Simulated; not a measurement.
All numbers below come from DFT PBE, scalar-relativistic, plane waves, PAW. All cells share a 420 eV cutoff and Γ-centred k meshes spaced about 0.3 Å⁻¹ or finer (0.25 for metals, 2π included). These runs have no spin polarisation.

A search over trial structures of Li2TiO2 gave this relaxed cell.

```
Li Ti O
1.0
    -1.46387    1.91844    4.69516
     1.46387   -1.91844    4.69516
     1.46387    1.91844   -4.69516
Li Ti O
2 1 2
Direct
  0.30317 0.30317 0.00000
  0.69683 0.69683 0.00000
  0.00000 0.00000 0.00000
  0.85581 0.35581 0.50000
  0.14419 0.64419 0.50000
```

Question: Does it survive phonon and random-displacement tests?

Answer: As far as tested, yes. The phonons at Γ show no imaginary mode. (Phonon run: 14×14×14 k mesh, Gaussian smearing of 0.10 eV.) After random moves of the atoms it relaxes back. Other q points weren't tested. The optical modes at Γ run from 227 to 546 cm⁻¹. Around Li lie 4 O at 1.98–2.09 Å, 4 Li at 2.61 Å, 1 Ti at 2.85 Å, 2 Li at 2.93 Å and 4 Ti at 3.04 Å; Ti is surrounded by 4 O at 1.99 Å, 2 Li at 2.85 Å, 2 Ti at 2.93 Å and 8 Li at 3.04 Å; O has 4 Li at 1.98–2.09 Å and 2 Ti at 1.99 Å.

Phonons of metals hang on the k mesh and the smearing.

Wall times, where recorded: PBE cell relaxation (5 atoms), 3.6 min on one thread; PBE phonon run, 3.7 min on 3 threads. They ran on Arm Neoverse V1. The times give a sense of scale, and aren't a controlled comparison. The hosts were shared, and the program was a development build.
